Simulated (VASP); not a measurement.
# BaO in VASP: one cell, several levels of theory

Aim: gap, levels, forces and stress of rocksalt BaO, under -0.9 % biaxial strain in x and y, free along z at fixed geometry. Runs: PBE, r2SCAN. The results are then set beside those of the unnamed code for the same cell.

The runs shown are made with VASP 6.6.1. PAW datasets, plane waves. Computed at 0 K without zero-point motion; spin polarisation is off.

### Step 1. The system as given

The cell comes from an earlier relaxation with r2SCAN in another program, then strained, with the atoms relaxed again.

It is tetragonal, I4/mmm (No. 139); a = 3.886 Å, c = 5.581 Å in the conventional setting, 21.07 Å³ an atom. Ba has 6 O at 2.75–2.79 Å; O has 6 Ba at 2.75–2.79 Å.

The structure in full:

```cif
data_structure
_symmetry_space_group_name_H-M 'I4/mmm'
_symmetry_Int_Tables_number 139
_cell_length_a 3.8860
_cell_length_b 3.8860
_cell_length_c 5.5806
_cell_angle_alpha 90.000
_cell_angle_beta 90.000
_cell_angle_gamma 90.000
_cell_volume 84.27
loop_
_atom_site_label
_atom_site_type_symbol
_atom_site_symmetry_multiplicity
_atom_site_Wyckoff_symbol
_atom_site_fract_x
_atom_site_fract_y
_atom_site_fract_z
_atom_site_occupancy
Ba1 Ba 2 a 0.00000 0.00000 0.00000 1
O1 O 2 b 0.50000 0.50000 0.00000 1
```

### Step 2. PBE at this geometry

Input file INCAR:

```
ENCUT = 520.000000
SIGMA = 0.020000
EDIFF = 1.00e-07
GGA = PE
PREC = Accurate
IBRION = -1
ISIF = 2
ISMEAR = -1
NBANDS = 15
NELM = 120
NSW = 0
LASPH = .TRUE.
LCHARG = .FALSE.
LWAVE = .FALSE.
LREAL = .FALSE.
```

Input file KPOINTS:

```
KPOINTS created by Atomic Simulation Environment
0
Gamma
8 8 8
0 0 0
```

Input file KPOINTS_OPT:

```
special points
6
Reciprocal
0.0000000000 0.0000000000 0.0000000000 1
0.5000000000 0.0000000000 0.5000000000 1
0.6250000000 0.2500000000 0.6250000000 1
0.3750000000 0.3750000000 0.7500000000 1
0.5000000000 0.5000000000 0.5000000000 1
0.5000000000 0.2500000000 0.7500000000 1
```

Input file POSCAR:

```
Ba O
 1.0000000000000000
     0.0000000000000000    2.7478267818000002    2.7902908235999999
     2.7478267818000002    0.0000000000000000    2.7902908235999999
     2.7478267818000002    2.7478267818000002    0.0000000000000000
 Ba  O
   1   1
Cartesian
  0.0000000000000000  0.0000000000000000  0.0000000000000000
  2.7478267818000002  2.7478267818000002  2.7902908235999999
```

Potentials: the recommended PBE PAW datasets, 16 valence electrons in the neutral cell.

On the command line:

```
> mpirun -np 1 vasp_std
```

### Step 3. r2SCAN

Input file INCAR:

```
ENCUT = 520.000000
SIGMA = 0.010000
EDIFF = 1.00e-07
ALGO = Normal
METAGGA = R2SCAN
PREC = Accurate
IBRION = -1
ISIF = 2
ISMEAR = 0
NBANDS = 15
NELM = 120
NSW = 0
LASPH = .TRUE.
LCHARG = .FALSE.
LWAVE = .FALSE.
LREAL = .FALSE.
```

KPOINTS is that of step 2.

KPOINTS_OPT is that of step 2.

POSCAR is that of step 2.

Before running it: what results should come out? Wanted: for each run, gap; pressure; the unnamed code: gap; the unnamed code: pressure.

**Answer**, as computed:

| level | gap (eV) | pressure (GPa) | unnamed code: gap (eV) | unnamed code: pressure (GPa) |
| --- | --- | --- | --- | --- |
| PBE | 1.90 | 3.78 | 1.97 | 2.01 |
| r2SCAN | 2.23 | 2.63 | 2.29 | 0.89 |

What this shows: The gap runs from 1.90 eV (PBE) to 2.23 eV (r2SCAN). Spin-orbit coupling is left out, though the cell holds Ba (Z = 56). The pressure is highest with PBE (3.8 GPa) and lowest with r2SCAN (2.6 GPa), which orders the cells that they would relax to. The two programs agree on the gap within 0.08 eV. The two codes have different PAW datasets and cutoffs.

Wall time of the runs with 2 atoms in the input: PBE single point, 49 s; r2SCAN single point, 2.5 min. They ran on one MPI rank of Intel Xeon Platinum 8488C. This isn't a like-for-like benchmark. The hosts were shared with other jobs.
